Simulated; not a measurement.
## Levels of theory for ZrO₂ (fluorite)

All numbers come from an electronic-structure code. No magnetic order and no zero-point or thermal motion.

Structure: ZrO₂ built on the fluorite prototype, at its r2SCAN minimum. The symmetry is Fm-3m (No. 225, cubic); a = 5.089 Å in the conventional setting, 10.99 Å³ an atom. Around Zr lie 8 O at 2.20 Å; around O lie 4 Zr at 2.20 Å.

```cif
data_structure
_symmetry_space_group_name_H-M 'Fm-3m'
_symmetry_Int_Tables_number 225
_cell_length_a 5.0894
_cell_length_b 5.0894
_cell_length_c 5.0894
_cell_angle_alpha 90.000
_cell_angle_beta 90.000
_cell_angle_gamma 90.000
_cell_volume 131.83
loop_
_atom_site_label
_atom_site_type_symbol
_atom_site_symmetry_multiplicity
_atom_site_Wyckoff_symbol
_atom_site_fract_x
_atom_site_fract_y
_atom_site_fract_z
_atom_site_occupancy
Zr1 Zr 4 a 0.00000 0.00000 0.00000 1
O1 O 8 c 0.25000 0.75000 0.75000 1
```

Relaxed lattice by functional, symmetry kept:
```csv
functional,k mesh,a (Å),volume (Å³/atom)
PBE,8×8×8,5.116,11.16
r2SCAN,8×8×8,5.089,10.99
```

Band edges at fixed r2SCAN geometry:

| level | k mesh | gap (eV) | kind | edges | least direct gap (eV) | rough cost |
| --- | --- | --- | --- | --- | --- | --- |
| PBE | 8×8×8 | 3.36 | indirect | X → Γ | 3.80 | 2 core-seconds |
| PBE+SOC | 8×8×8 | 3.36 | indirect | X → Γ | 3.80 | 8 core-seconds |
| r2SCAN | 8×8×8 | 3.89 | indirect | X → Γ | 4.29 | 4 core-seconds |
| HSE06 | 6×6×6 | 4.98 | indirect | X → Γ | 5.38 | 90 core-seconds |
| PBE0 | 6×6×6 | 5.73 | indirect | X → Γ | 6.13 | 90 core-seconds |
| G0W0@PBE (98 empty bands, 120 eV, 6×6×6) | 6×6×6 | 4.70 | – | X → Γ (mesh) | – | 70 core-seconds |

PBE: smearing of 0.02 eV; the others have fixed occupations.
Wave cutoffs: 420 eV, 500 eV (r2SCAN).
The G0W0 gap is PBE's gap over the path plus the quasiparticle shift read on the mesh. G0W0 here is at a finite number of bands, screening cutoff and k mesh, not at the basis limit.
Costs come from shared machines and give only the order; PBE's includes the band path. The runs had 2 threads of Arm Neoverse V1 (shared host).

HSE06 gives an indirect gap of 4.98 eV, from X to Γ; the least direct gap is 5.38 eV at X. Spin-orbit coupling changes the PBE gap by 0.00 eV, to 3.36 eV; at Γ the threefold valence level splits into a fourfold and a twofold level 0.072 eV apart, the fourfold one on top.

Set against the finite-basis gap of 4.70 eV from G0W0@PBE (98 empty bands, 120 eV, 6×6×6), the closest functional is HSE06, which differs by +0.28 eV, at about 22 times r2SCAN's cost; G0W0 itself took about 16 times r2SCAN's cost. The others: r2SCAN -0.81, PBE0 +1.03, PBE -1.34 eV. The yardstick's own error is a tenth of an eV or more. r2SCAN covers 32 % of the step from PBE to HSE06, while HSE06 needs about 22 times r2SCAN's cost (on a coarser mesh). For gaps to 0.1 eV, spin-orbit coupling (up to 0.01 eV here) can be left out. All these functionals give a gap of the same kind, indirect.

r2SCAN (ground state on 8×8×8): The electronic dielectric tensor ε∞ is 5.32 in all directions. Born charges, averaged over directions: Zr +5.68, O -2.84 e.

Only the levels marked +SOC include spin-orbit coupling.

The meshes of the hybrids are coarse, so their gaps aren't converged to the digits shown.
